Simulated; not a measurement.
# How far is PAW off for SbAs?

```xyz
2
Lattice="0.0000 2.9238 2.9238 2.9238 0.0000 2.9238 2.9238 2.9238 0.0000" Properties=species:S:1:pos:R:3 pbc="T T T"
Sb    0.0000    0.0000    0.0000
As    2.9238    2.9238    2.9238
```

Atoms are numbered in the order listed.

Conventional cell: a = 5.848 Å, b = 5.848 Å, c = 5.848 Å, α = 90.00°, β = 90.00°, γ = 90.00°. Around Sb (atom 1) lie 6 As at 2.92 Å. As (atom 2) is surrounded by 6 Sb at 2.92 Å.

The structure comes from a relaxation in the same program, started in the rocksalt type, and has space group Fm-3m. Whether it is a known phase or the ground state wasn't checked.

Spin–orbit coupling is left out, though it moves levels of the heavy atoms by tenths of an eV or more.

Methods: DFT, PBE, PAW with the program's default frozen-core files, scalar-relativistic; DFT, PBE, all-electron PAW with datasets made for the crystal, scalar-relativistic; DFT, PBE, all-electron LAPW, scalar-relativistic.

For PAW: a Γ-centred 11×11×11 k mesh, Fermi–Dirac smearing of 0.05 eV, cutoff 420 eV, no spin polarisation. The crystal-made all-electron datasets (AE datasets) take a cutoff of 180 eV at this cell. LAPW targets a basis error of 1 meV/atom. The runs share mesh, smearing and spin set-up. Plane-wave (PAW) pressures include the program's estimate of the Pulay term.

Stress and pressure are positive in compression.

Levels count from the Fermi level.

```json
{"quantity": "pressure (GPa)", "PAW": "0.01", "AE datasets": "0.01", "LAPW": "0.02"}
{"quantity": "highest filled level at X (eV)", "PAW": "-3.813", "AE datasets": "-3.814", "LAPW": "-3.814"}
{"quantity": "lowest empty level at X (eV)", "PAW": "2.388", "AE datasets": "2.388", "LAPW": "2.388"}
{"quantity": "highest filled level at Γ (eV)", "PAW": "-1.752", "AE datasets": "-1.752", "LAPW": "-1.752"}
{"quantity": "lowest empty level at Γ (eV)", "PAW": "3.670", "AE datasets": "3.669", "LAPW": "3.669"}
```

PAW's pressure differs from the LAPW value by about 0.01 GPa or less. Datasets made for the crystal and LAPW share parts of one code, so their agreement isn't an independent check.

Time and hardware: 3 timed runs behind this (inputs of 2 atoms) needed 7.1 to 19 s of wall time each, on one thread (processor not recorded). The program was a development build.
